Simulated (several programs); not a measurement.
Many methods on one cell: CdHgTe2 (ordering on zincblende)

CdHgTe2 as one 4-atom ordering (P-4m2) on the zincblende lattice, relaxed with r2SCAN in the unnamed code, was computed with several methods. The symmetry is P-4m2 (No. 115, tetragonal); a = 4.648 Å, c = 6.549 Å in the conventional setting, 35.38 Å³ an atom. Around Cd lie 4 Te at 2.84 Å; around Te lie 2 Cd at 2.84 Å and 2 Hg at 2.85 Å; around Hg lie 4 Te at 2.85 Å. Spin-unpolarised throughout. Whether this structure exists isn't addressed.

```
Cd Te Hg
1.0
     4.64832    0.00000    0.00000
     0.00000    4.64832    0.00000
     0.00000    0.00000    6.54946
Cd Te Hg
1 2 1
Direct
  0.00000 0.00000 0.00000
  0.00000 0.50000 0.24886
  0.50000 0.00000 0.75114
  0.50000 0.50000 0.50000
```

Gaps and times are for a single point on this cell; volume and bulk modulus come from each method's own relaxation or energy curve at fixed shape, which is too stiff where a cell has free coordinates or axes. Times are rough, from shared hosts (Intel Xeon Platinum 8259CL CPU @ 2.50GHz; Intel Xeon Platinum 8488C). A double dagger marks a value from a curve with shape and coordinates held. A star marks a curve whose lowest point is an end point. PM6 (MOPAC), PM7 (MOPAC), GFN1-xTB (tblite), GFN2-xTB (tblite) treat a cluster of cells at its zone centre, which samples few k points: where these miss a band edge, the gap comes out too large for that reason alone. Gaps from k meshes are read at a limited set of points (mesh, symmetry points, PBE's band edges), so each method's own least gap may be somewhat smaller. Force fields have no electrons; where one was fitted to this phase, its volume and modulus reflect the fit. xTB and the PM methods were fitted mostly to molecules, and can miss a solid's gap by electronvolts. Minimal bases can be far off for gaps. Times of the plane-wave ladder aren't listed, since it ran on unlike processors and cards. d marks a direct gap, i an indirect one (no mark: not told apart), a dash a value that wasn't computed or didn't pass its checks.

```json
{"method": "CdTeZnSeHgS0.sw (LAMMPS)", "kind": "force field", "gap (eV)": "–", "own volume (Å³/atom)": "33.84", "bulk modulus (GPa)": "42‡", "atoms computed": "4", "processor time": "–"}
{"method": "PM6 (MOPAC)", "kind": "semi-empirical", "gap (eV)": "7.31", "own volume (Å³/atom)": "–", "bulk modulus (GPa)": "–", "atoms computed": "cluster", "processor time": "–"}
{"method": "GFN1-xTB (DFTB+)", "kind": "tight binding", "gap (eV)": "0", "own volume (Å³/atom)": "–", "bulk modulus (GPa)": "–", "atoms computed": "4", "processor time": "–"}
{"method": "PM7 (MOPAC)", "kind": "semi-empirical", "gap (eV)": "5.99", "own volume (Å³/atom)": "31.90*‡", "bulk modulus (GPa)": "135*‡", "atoms computed": "cluster", "processor time": "–"}
{"method": "GFN1-xTB (tblite)", "kind": "tight binding", "gap (eV)": "0.02", "own volume (Å³/atom)": "–", "bulk modulus (GPa)": "–", "atoms computed": "cluster", "processor time": "–"}
{"method": "GFN2-xTB (tblite)", "kind": "tight binding", "gap (eV)": "0.68", "own volume (Å³/atom)": "–", "bulk modulus (GPa)": "–", "atoms computed": "cluster", "processor time": "–"}
{"method": "light PBE (260 eV and a coarse mesh)", "kind": "light plane-wave", "gap (eV)": "0", "own volume (Å³/atom)": "–", "bulk modulus (GPa)": "–", "atoms computed": "4", "processor time": "1.9 s"}
{"method": "PBE/SZV (CP2K)", "kind": "small basis", "gap (eV)": "0.26 d", "own volume (Å³/atom)": "38.57*‡", "bulk modulus (GPa)": "34*‡", "atoms computed": "4", "processor time": "–"}
{"method": "PBE", "kind": "semilocal", "gap (eV)": "0", "own volume (Å³/atom)": "36.55", "bulk modulus (GPa)": "34‡", "atoms computed": "4", "processor time": "–"}
{"method": "PBE/single zeta (GPAW)", "kind": "small basis", "gap (eV)": "0.01", "own volume (Å³/atom)": "–", "bulk modulus (GPa)": "–", "atoms computed": "4", "processor time": "–"}
{"method": "PBE/DZVP (CP2K)", "kind": "small basis", "gap (eV)": "0.02", "own volume (Å³/atom)": "37.14‡", "bulk modulus (GPa)": "34‡", "atoms computed": "4", "processor time": "–"}
{"method": "r2SCAN", "kind": "semilocal", "gap (eV)": "0.28 d", "own volume (Å³/atom)": "35.38", "bulk modulus (GPa)": "40‡", "atoms computed": "4", "processor time": "–"}
{"method": "PBE+SOC", "kind": "semilocal", "gap (eV)": "0", "own volume (Å³/atom)": "–", "bulk modulus (GPa)": "–", "atoms computed": "4", "processor time": "–"}
{"method": "HSE06", "kind": "hybrid", "gap (eV)": "0.66 d", "own volume (Å³/atom)": "–", "bulk modulus (GPa)": "–", "atoms computed": "4", "processor time": "–"}
```

Against HSE06 (0.66 eV) and with closed or daggered gaps left aside, the nearest gap at the points sampled is that of GFN2-xTB (tblite) (+0.02 eV) and the farthest that of PM6 (MOPAC) (+6.65 eV). HSE06 is only a yardstick of convenience, and nearness to it can be luck.

Volumes against r2SCAN's: CdTeZnSeHgS0.sw (LAMMPS) -4.3 %, PBE +3.3 %.

With PBE the bands overlap or touch, or nearly. Semilocal functionals can close a real gap, so this doesn't show a metal; small gaps of other methods may in turn close between the points read or with spin-orbit coupling, and the solid may be a semimetal.

Only the rows marked +SOC include spin-orbit coupling.
